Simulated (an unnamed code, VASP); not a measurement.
# Al26BN27 (B_Al) in two plane-wave programs, part 2 of 2

One calculation is typed for both programs; each brings its own data sets. How far apart do they land? Of the first pair: The structure shown is the start of the unnamed-code relaxation below; VASP solves that cell, so the two are compared at the walk's first step.

VASP 6.6.1 and the unnamed code.

So far: Set-up; the unnamed code: relaxation, r2SCAN.

## (3) VASP: single point, r2SCAN, start cell, pair 1

Level of this step: r2SCAN, spin-polarised from a ferromagnetic start; plane waves and PAW (Al, N, B) (VASP).

The same cell, functional and mesh now go to VASP, with its own data sets.

Lines of VASP's logs that name or quote its potential files are left out.

INCAR reads:

```
SYSTEM = Al26BN27
PREC = Accurate
ENCUT = 580
EDIFF = 1E-06
NELM = 200
ISMEAR = 0
SIGMA = 0.01
LREAL = Auto
ALGO = Normal
METAGGA = R2SCAN
LASPH = .TRUE.
NELECT = 215
NBANDS = 152
ISPIN = 2
MAGMOM = -0 0 -0 -0 0 -0 0 0 -0 -0 -0 -0 0 0 -0 0 -0 -0 0 0 -0 0 -0 -0 -0 -0 -0 -0 -0 -0 -0 -0 0 0 0.02 0.04 0 0 0 0 0.02 0.03 0.57 0.01 -0 0 0 -0 -0 -0 0.04 0 0 -0
LORBIT = 11
LWAVE = .FALSE.
LCHARG = .FALSE.
ISIF = 2
ISYM = 0
NUPDOWN = 1
GGA_COMPAT = .FALSE.
LMIXTAU = .TRUE.
NCORE = 2
```

POSCAR reads:

```
Al26BN27
1.0
    0.0000000000      6.5541898631      6.5541898631
    6.5541898631      0.0000000000      6.5541898631
    6.5541898631      6.5541898631      0.0000000000
Al N B
26 27 1
Direct
    0.9937272186      0.0040299412      0.0013363971
    0.9984799037      0.0033075026      0.3370952087
    0.9961726010      0.0059007293      0.6674438171
    0.9994272366      0.3389003136      0.0001867508
    0.9939119859      0.3373098806      0.3356321751
    0.0057924779      0.3284080939      0.6663000449
    0.9981472157      0.6613054535      0.0036182199
    0.0023684087      0.6681733504      0.3360223073
    0.0030033460      0.6617621080      0.6710315984
    0.3306813726      0.0065372687      0.9987207420
    0.3384866851      0.9988334180      0.3346814856
    0.3298226852      0.9959014767      0.6707203471
    0.3280802883      0.3352264042      0.0049491243
    0.3392068351      0.3335889020      0.3287114113
    0.3267806616      0.3350045613      0.6685814100
    0.3282980879      0.6647665220      0.0050776680
    0.3337996069      0.6722255675      0.3282079166
    0.6626164470      0.0050062633      0.9966696113
    0.6650895215      0.9955094374      0.3392944127
    0.6619400095      0.9972297873      0.6702138009
    0.6684599610      0.3342915823      0.0036380545
    0.6643718890      0.3333483689      0.3394897839
    0.6723083389      0.3289539280      0.6678235741
    0.6622089977      0.6644371907      0.0009986742
    0.6681434459      0.6638922721      0.3291099350
    0.6657584066      0.6610040433      0.6713154626
    0.0772978065      0.0833644602      0.0877035167
    0.0807028803      0.0788695492      0.4219728232
    0.0868094321      0.0872625774      0.7475730185
    0.0807665800      0.4219584049      0.0788169874
    0.0816759220      0.4114828158      0.4216961299
    0.0898085061      0.4156618983      0.7468787298
    0.0887749687      0.7493817089      0.0838001357
    0.0775616072      0.7531105450      0.4204126761
    0.0775214040      0.7495179576      0.7546267507
    0.4165601786      0.0833725466      0.0887605504
    0.4223576152      0.0840704971      0.4119351219
    0.4208271438      0.0852021396      0.7500852283
    0.4139100418      0.4230928700      0.0803649285
    0.4125014009      0.4140143262      0.4223747798
    0.4178073961      0.4197489022      0.7522748201
    0.4177477396      0.7483242174      0.0784324243
    0.4196213502      0.7512551670      0.4189793182
    0.4119562534      0.7498561382      0.7489481694
    0.7475633301      0.0876105227      0.0783961116
    0.7538588450      0.0806925053      0.4118391527
    0.7443443968      0.0884229038      0.7505546227
    0.7451396896      0.4208388920      0.0807678769
    0.7512870550      0.4115579586      0.4219789261
    0.7547596428      0.4182018003      0.7442666602
    0.7521912857      0.7444658458      0.0820738354
    0.7434610687      0.7516520124      0.4184901654
    0.7543604325      0.7487588249      0.7443919999
    0.3347082623      0.6721861270      0.6642385392
```

KPOINTS reads:

```
Points of the shifted mesh
1
Reciprocal
 0.2500000000  0.2500000000  0.2500000000 1
```

PAW data sets: Al, N and B (PBE family, release 64).

On the command line:

```
$ mpirun -np 8 vasp_std
```

Numbers of over 12 decimals in the logs are rounded to 6 here.

The log of the run:

```text
[banner, memory and clock lines left out]
running    8 mpi-ranks, on    1 nodes
[...]
|                                                                             |
|               ----> ADVICE to this user running VASP <----                  |
|                                                                             |
|     You enforced a specific xc type in the INCAR file but a different       |
|     [... a line on the potential file left out ...]
|     I HOPE YOU KNOW WHAT YOU ARE DOING!                                     |
|                                                                             |

 LDA part: xc-table for (None), standard interpolation
 POSCAR, INCAR and KPOINTS ok, starting setup
[...]
entering main loop
       N       E                     dE             d eps       ncg     rms          rms(c)
DAV:   1     0.814852263690E+03    0.81485E+03   -0.10947E+05   608   0.144E+03
DAV:   2    -0.524353450009E+03   -0.13392E+04   -0.12747E+04   744   0.289E+02
DAV:   3    -0.629909773868E+03   -0.10556E+03   -0.10440E+03   736   0.867E+01
DAV:   4    -0.631515902991E+03   -0.16061E+01   -0.16023E+01   728   0.113E+01
DAV:   5    -0.631544712586E+03   -0.28810E-01   -0.28793E-01   768   0.143E+00BRMIX: very serious problems
 the old and the new charge density differ
 old charge density:   216.00000 new  215.00000
    0.456E+01
DAV:   6    -0.532684707587E+03    0.98860E+02   -0.20899E+02   728   0.322E+01    0.203E+01
DAV:   7    -0.512698128727E+03    0.19987E+02   -0.12954E+01   688   0.103E+01    0.120E+01
DAV:   8    -0.530787871311E+03   -0.18090E+02   -0.14704E+01   736   0.121E+01    0.702E+00
DAV:   9    -0.510856819612E+03    0.19931E+02   -0.74378E+00   632   0.858E+00    0.301E+00
[...]
DAV:  20    -0.516402803526E+03   -0.37810E-05   -0.21185E-05   792   0.156E-02    0.109E-02
DAV:  21    -0.516402806209E+03   -0.26832E-05   -0.12544E-05   728   0.113E-02    0.421E-03
DAV:  22    -0.516402806210E+03   -0.90949E-09   -0.18418E-06   448   0.479E-03
   1 F= -.51640281E+03 E0= -.51640281E+03  d E =-.166818E-06  mag=     1.0000
```

OUTCAR, selected parts (step 3):

```text
  FREE ENERGIE OF THE ION-ELECTRON SYSTEM (eV)
  ---------------------------------------------------
  free  energy   TOTEN  =      -516.4028062098 eV

  energy  without entropy=     -516.4028060430  energy(sigma->0) =     -516.40280613

 magnetization (x)
# of ion       s       p       d       tot
------------------------------------------
    1       -0.001  -0.001   0.000  -0.001
    2       -0.001  -0.000   0.000  -0.001
    3       -0.001  -0.001   0.000  -0.001
    4       -0.000  -0.000   0.000  -0.001
    5       -0.001  -0.000   0.000  -0.001
    6       -0.001  -0.000   0.000  -0.001
    7       -0.001  -0.001   0.000  -0.002
    8       -0.001   0.000   0.000  -0.001
    9       -0.001  -0.001   0.000  -0.002
   10       -0.000  -0.000   0.000  -0.000
   11       -0.001  -0.001   0.000  -0.001
   12       -0.001  -0.001   0.000  -0.002
   13       -0.001  -0.000   0.000  -0.001
[...]
--------------------------------------------------
tot          0.001   0.731   0.000   0.732
```

The run ends at a pressure of -4.61 GPa, with forces up to 2.7 eV/Å.

## (4) Comparison

Known differences besides the potentials themselves: VASP starts from the moments at which the unnamed code ended; VASP keeps PBE cores, the unnamed code makes them for the functional; fixed occupations in the unnamed code, narrow Gaussian smearing in VASP; the cutoff is 500 eV in the unnamed code and 580 eV in VASP (PREC = Accurate, projectors in real space). Total energies have different zeros and are not compared.

Forces on 8 of the 54 atoms, those with the largest forces and the largest differences (eV/Å; atoms numbered as in POSCAR):

| atom | unnamed code x, y, z | VASP x, y, z |
| --- | --- | --- |
| Al15 | -0.275, 1.202, 1.427 | -0.290, 1.210, 1.434 |
| Al16 | -0.603, -0.381, 0.749 | -0.607, -0.381, 0.769 |
| N32 | 0.926, -0.434, -1.326 | 0.934, -0.442, -1.339 |
| N33 | 0.750, -1.206, -1.113 | 0.754, -1.219, -1.125 |
| N35 | -0.925, 1.236, 2.171 | -0.916, 1.229, 2.166 |
| N41 | 1.096, -1.839, 1.058 | 1.084, -1.836, 1.046 |
| N43 | 1.165, 0.912, -2.107 | 1.157, 0.900, -2.099 |
| N44 | -1.618, -1.264, -1.540 | -1.609, -1.247, -1.534 |

The forces differ by 6.5 meV/Å r.m.s., which is 0.8 % of the r.m.s. force of 0.782 eV/Å (both taken over all components). Moments aren't recorded for both runs of this pair, so they may hold unlike magnetic states. The cell carries a charge of +1 e against a uniform background, so its pressure also hangs on how the neutralising background is counted, and in a defect's cell a gap may be the spacing between its levels.

## (5) the unnamed code: relaxation, r2SCAN

This run makes the geometry at which the two programs are then compared.

The structure compared here is the end of the unnamed-code relaxation.

This is the run of step 2 again, met here at its other cell.

## (6) VASP: single point, r2SCAN, relaxed atoms in a fixed cell, pair 2

The same cell, functional and mesh now go to VASP, with its own data sets.

INCAR is that of step 3.

POSCAR reads:

```
Al26BN27
1.0
    0.0000000000      6.5541898600      6.5541898600
    6.5541898600      0.0000000000      6.5541898600
    6.5541898600      6.5541898600      0.0000000000
Al N B
26 27 1
Direct
    0.9980861469      0.9996584312      0.0036489889
    0.9992702195      0.9999897942      0.3343117299
    0.0055893394      0.9977419042      0.6671899161
    0.9980184394      0.3323693968      0.0036623874
    0.9976382207      0.3319972525      0.3383234409
    0.9980758935      0.3324557299      0.6708021525
    0.0028533179      0.6634617557      0.0039708448
    0.9978799421      0.6656960227      0.3379206252
    0.0057294848      0.6633275495      0.6666999341
    0.3320908513      0.0022424448      0.9969451418
    0.3308596407      0.0099070329      0.3274168699
    0.3289500334      0.9977912463      0.6667429800
    0.3290734153      0.3372397077      0.0039794929
    0.3313479200      0.3322405014      0.3379114621
    0.3289493639      0.3400889395      0.6666857781
    0.3294089081      0.6637990334      0.0032404317
    0.3312796150      0.6656524591      0.3263278412
    0.6678719691      0.0022737634      0.9971863238
    0.6657170100      0.0000824486      0.3341852647
    0.6668009713      0.0011926229      0.6645953976
    0.6653043163      0.3324498888      0.0036523730
    0.6656456422      0.3336269511      0.3343036157
    0.6633402365      0.3399810365      0.6671985919
    0.6678547275      0.6664768997      0.9969455163
    0.6755348071      0.6652328506      0.3274312858
    0.6633341836      0.6633454153      0.6667736977
    0.0831497805      0.0830720289      0.0852763009
    0.0833654207      0.0820369238      0.4191097597
    0.0818893080      0.0824678510      0.7540773776
    0.0812046121      0.4155668816      0.0883322130
    0.0815482791      0.4158806486      0.4211932212
    0.0818334951      0.4161715296      0.7540586381
    0.0815412158      0.7493705134      0.0879345474
    0.0838467702      0.7498674091      0.4184295981
    0.1150505879      0.7366214681      0.7470036387
    0.4174284842      0.0894673144      0.0757000633
    0.4156421687      0.0823162727      0.4184933563
    0.4159876314      0.0856841226      0.7472911956
    0.4150337261      0.4158792770      0.0879447321
    0.4155368061      0.4181978267      0.4184258572
    0.4022349911      0.4494045381      0.7470366656
    0.4175543857      0.7519217073      0.0751330602
    0.4316052759      0.7659592279      0.3700209722
    0.4017177247      0.7361345598      0.7465461070
    0.7488088185      0.0831419212      0.0851176356
    0.7498869816      0.0842281398      0.4160617558
    0.7510995099      0.0854676716      0.7476109394
    0.7487411464      0.4174997322      0.0852691534
    0.7476803484      0.4177327289      0.4191041717
    0.7481302406      0.4162292848      0.7540800684
    0.7550896942      0.7518205578      0.0756803142
    0.7479755255      0.7499814862      0.4184981285
    0.7513318383      0.7503430785      0.7472887238
    0.3115465760      0.6460027730      0.7307336068
```

KPOINTS is that of step 3.

On the command line:

```
$ mpirun -np 8 vasp_std
```

The log of the run:

```text
[banner, memory and clock lines left out]
running    8 mpi-ranks, on    1 nodes
[...]
[... a notice as in an earlier step ...]

 LDA part: xc-table for (None), standard interpolation
 POSCAR, INCAR and KPOINTS ok, starting setup
[...]
entering main loop
       N       E                     dE             d eps       ncg     rms          rms(c)
DAV:   1     0.816793226205E+03    0.81679E+03   -0.10952E+05   608   0.144E+03
DAV:   2    -0.526408864517E+03   -0.13432E+04   -0.12762E+04   752   0.290E+02
DAV:   3    -0.633010896243E+03   -0.10660E+03   -0.10562E+03   736   0.880E+01
DAV:   4    -0.634614206817E+03   -0.16033E+01   -0.15996E+01   712   0.113E+01
DAV:   5    -0.634643547430E+03   -0.29341E-01   -0.29318E-01   776   0.144E+00BRMIX: very serious problems
 the old and the new charge density differ
 old charge density:   216.00000 new  215.00000
    0.456E+01
DAV:   6    -0.536209824725E+03    0.98434E+02   -0.20816E+02   712   0.318E+01    0.203E+01
DAV:   7    -0.515642097828E+03    0.20568E+02   -0.10737E+01   696   0.100E+01    0.117E+01
DAV:   8    -0.537870033840E+03   -0.22228E+02   -0.18521E+01   672   0.117E+01    0.731E+00
DAV:   9    -0.515358021876E+03    0.22512E+02   -0.10958E+01   632   0.100E+01    0.140E+00
[...]
DAV:  20    -0.519641251399E+03    0.43335E-05   -0.41645E-06   672   0.547E-03    0.311E-03
DAV:  21    -0.519641260457E+03   -0.90573E-05   -0.26571E-06   496   0.701E-03    0.222E-03
DAV:  22    -0.519641260510E+03   -0.53442E-07   -0.30058E-07   400   0.222E-03
   1 F= -.51964126E+03 E0= -.51964126E+03  d E =-.104766E-13  mag=     1.0000
```

OUTCAR, selected parts (step 6):

```text
  FREE ENERGIE OF THE ION-ELECTRON SYSTEM (eV)
  ---------------------------------------------------
  free  energy   TOTEN  =      -519.6412605101 eV

  energy  without entropy=     -519.6412605101  energy(sigma->0) =     -519.64126051

 magnetization (x)
# of ion       s       p       d       tot
------------------------------------------
    1       -0.000  -0.000   0.000  -0.000
    2       -0.000   0.000   0.000   0.000
    3       -0.000  -0.000   0.000  -0.000
    4       -0.000   0.000   0.000   0.000
    5        0.000   0.000   0.000   0.000
    6       -0.000  -0.000   0.000  -0.000
    7       -0.000   0.002   0.000   0.002
    8       -0.000   0.000   0.000   0.000
    9       -0.000  -0.000   0.000  -0.000
   10       -0.000  -0.000   0.000  -0.000
   11       -0.003  -0.006   0.000  -0.009
   12       -0.000  -0.000   0.000  -0.000
   13       -0.000   0.002   0.000   0.002
[...]
--------------------------------------------------
tot          0.022   0.663   0.000   0.685
```

The run ends at a pressure of -4.59 GPa, with forces up to 0.073 eV/Å.

## (7) Comparison

What differs besides the data sets and the points named for the pairs above, as far as they apply: site moments are counted in spheres of each program's own size. Total energies have different zeros and are not compared.

The two programs side by side:

| quantity | unnamed code | VASP | difference |
| --- | --- | --- | --- |
| total moment, fixed by the input (μB) | 1.00 | 1.00 | 0.00 |
| moment on N43 (μB) | 0.57 | 0.55 | +0.02 |

The largest component of a force difference here is 54 meV/Å. The cell carries a charge of +1 e against a uniform background, so its pressure also hangs on how the neutralising background is counted, and in a defect's cell a gap may be the spacing between its levels.

## (8) Summary of results

| Item | Value |
| --- | --- |
| r.m.s. force difference (single point, r2SCAN, start cell, pair 1) | 0.83 % of the r.m.s. force |
| difference in moment on N43 (single point, r2SCAN, relaxed atoms in a fixed cell, pair 2) | 0.022 μB |
| r.m.s. force difference (single point, r2SCAN, relaxed atoms in a fixed cell, pair 2) | 10 meV/Å |

**Reading.** The r.m.s. force difference is 10 meV/Å (single point, r2SCAN, relaxed atoms in a fixed cell, pair 2), within the 12 meV/Å picked in this series as the mark of a large difference. Such differences can come from data sets, numerical settings and the points named under the comparisons, not from the functional's error against experiment.

[Lines on the potential files, build, host, timing and source positions are cut from VASP's logs without a mark.]

[Logs are printed without paths, hosts, clocks, repeated set-up lines and the standing remarks that a program may print on its own settings, such as how far it seeks lower states.]

[Hosts, paths, dates, database ids (printed as entryN), source tags and the programs' standing remarks are cut or masked in the printed files.]

[VASP runs that did not converge can be left out without a line of their own.]
